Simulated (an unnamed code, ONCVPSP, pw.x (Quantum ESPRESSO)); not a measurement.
## Equation-of-state test of one ONCV potential (carbon (C))

ONCVPSP 4.0.1.1 (patched build) input, shortened (lines: element, Z, core and valence counts, functional; n l f; lmax; l rc ep ncon nbas qcut; lloc lpopt rc5 dvloc0; l nproj debl; icmod fcfact rcfact), PBE, scalar-relativistic:

```
  C 6.00    1    2        4      upf
    1    0    2.00
    2    0    2.00
    2    1    1.75
    1
    0    1.15    0.00    3    8    6.00
    1    3.10    0.00    4    8    3.90
    4    4    0.85    3.00
    0    2    2.70
    1    2    1.20
    3    5.75    1.40
```

Atomic tests: cutoffs needed: 16 Ha and 65 Ha (the cutoffs (Ha) at which the residual kinetic energy of the hardest occupied pseudo-wave falls to 1 and 0.1 mHa per electron); ghost test: no bound ghost flagged; no localised positive-energy state flagged; largest excitation error: +3048 meV (all-electron minus pseudo) for 2s1 2p0, out of 4 test configurations.

Crystal test: fcc C in pw.x 7.5, no spin, 18³ k-points, Fermi–Dirac smearing 0.01 Ry, cutoffs 155/620 Ry. The reference is all-electron LAPW (unnamed code) with the same functional, mesh and smearing; V0 and B0 come from Birch–Murnaghan fits to the pressures at five volumes. Errors are pseudo minus all-electron; Δ is the rms difference of the E(V) curves that follow from these fits, minima aligned, over ±6 % about the mean V0. Mesh and smearing are coarse, so the numbers serve the comparison and aren't converged zero-temperature values; the lattice is a test structure that the element need not adopt.

```csv
V (Å³/atom),P all-electron (GPa),P pseudo (GPa)
7.083,5.44,-27.93
7.270,1.19,-26.58
7.456,-2.58,-25.53
7.642,-5.94,-24.73
7.829,-8.92,-24.16
```

All-electron: a0 = 3.083 Å (V0 = 7.33 Å³/atom), B0 = 151.8 GPa.

Pseudopotential: mean pressure error (GPa): -23.62. The pressure does not cross zero within the volumes sampled, so no fit is given. The largest radius (3.10 bohr) exceeds half the bond length (2.07 bohr), so the spheres overlap, which is one possible source of error among others. This is a poor potential for the solid. The pseudo pressure rises with volume over the whole range, a mechanical instability.

Problem. At the middle volume, how do free energy and pressure move when the wave cutoff is lowered (ecutrho kept at four times it)?

Solution.

```
cutoff (Ry)  shift of F (meV/atom)  shift of P (GPa)
         70                   +4.4             -0.16
         93                   +3.1             -0.02
        124                   +0.4             -0.03
```

The run at the middle volume (195 k-points, 6 iterations) took about 31 s on one core of a shared host (Intel(R) Xeon(R) Platinum 8259CL CPU @ 2.50GHz, 96 threads, 755 GiB, load 17).
